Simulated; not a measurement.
Level of theory: DFT PBE, scalar-relativistic, plane waves, PAW. All cells share a 420 eV cutoff and Γ-centred k meshes spaced at most about 0.3 Å⁻¹ (about 0.25 or finer for metals, 2π included). No spin polarisation.

Each guess is relaxed in cell and atoms at zero pressure, on a coarse mesh first where it starts far from rest and then on a converged one. The steps can't lower the symmetry of the start, but it can rise. Energies are static (0 K, no zero-point motion).

Two unrelaxed guesses for SbSeBr3:

A.

Space group Pm-3m (No. 221). a = 5.292 Å, b = 5.292 Å, c = 5.292 Å, α = 90.00°, β = 90.00°, γ = 90.00°
```csv
atom,site,symmetry,x,y,z
Sb,1a,m-3m,0.0000,0.0000,0.0000
Se,1b,m-3m,0.5000,0.5000,0.5000
Br,3d,4/mm.m,0.0000,0.0000,0.5000
```

B.

Space group I-4m2 (No. 119). a = 6.705 Å, b = 6.705 Å, c = 6.956 Å, α = 90.00°, β = 90.00°, γ = 90.00°
```csv
atom,site,symmetry,x,y,z
Sb,2c,-4m2,0.0000,0.5000,0.2500
Se,2a,-4m2,0.0000,0.0000,0.0000
Br,2d,-4m2,0.5000,0.0000,0.2500
Br,4e,2mm.,0.0000,0.0000,0.3233
```

Question: Where do they end, and which end is lower?

Answer: A ends lower, by 207 meV/atom. A: Pm-3m at 29.6 Å³/atom → Pm-3m (cubic perovskite type) at 34.7 Å³/atom; B: I-4m2 at 31.3 Å³/atom → I-4m2 at 31.2 Å³/atom. Counting Br atoms around Sb and Se (those within 1.25 times the shortest such distance or 1.15 times the sum of covalent radii; the shortest distance is added where it is long for a bond), the end of A has Sb 6, Se 12 from 3.9 Å and the end of B has Sb 4 from 3.1 Å, Se 2. End of A. Conventional cell: a = 5.578 Å. Sb has 6 Br at 2.79 Å; around Se lie 12 Br at 3.94 Å (long contacts); Br has 2 Sb at 2.79 Å, 4 Se at 3.94 Å and 8 Br at 3.94 Å. End of B. Conventional cell: a = 6.053 Å, c = 8.516 Å. Sb has 4 Br at 3.06 Å; Se is surrounded by 2 Br at 2.59 Å; Br on a site of symmetry -4m2 is surrounded by 4 Br at 3.06 Å; 1 more site not described.

Ends held by symmetry can be saddle points. Neither end is the lowest form computed: that has space group R3m (No. 160) and lies 0.49 eV/atom below the better end. Even the lowest of the cells shown lies +0.20 eV/atom against the elements. Spin–orbit coupling, which can matter for Sb, is left out. Some structure types and database cells were kept out of the candidates from the start, so a known form may be missing.
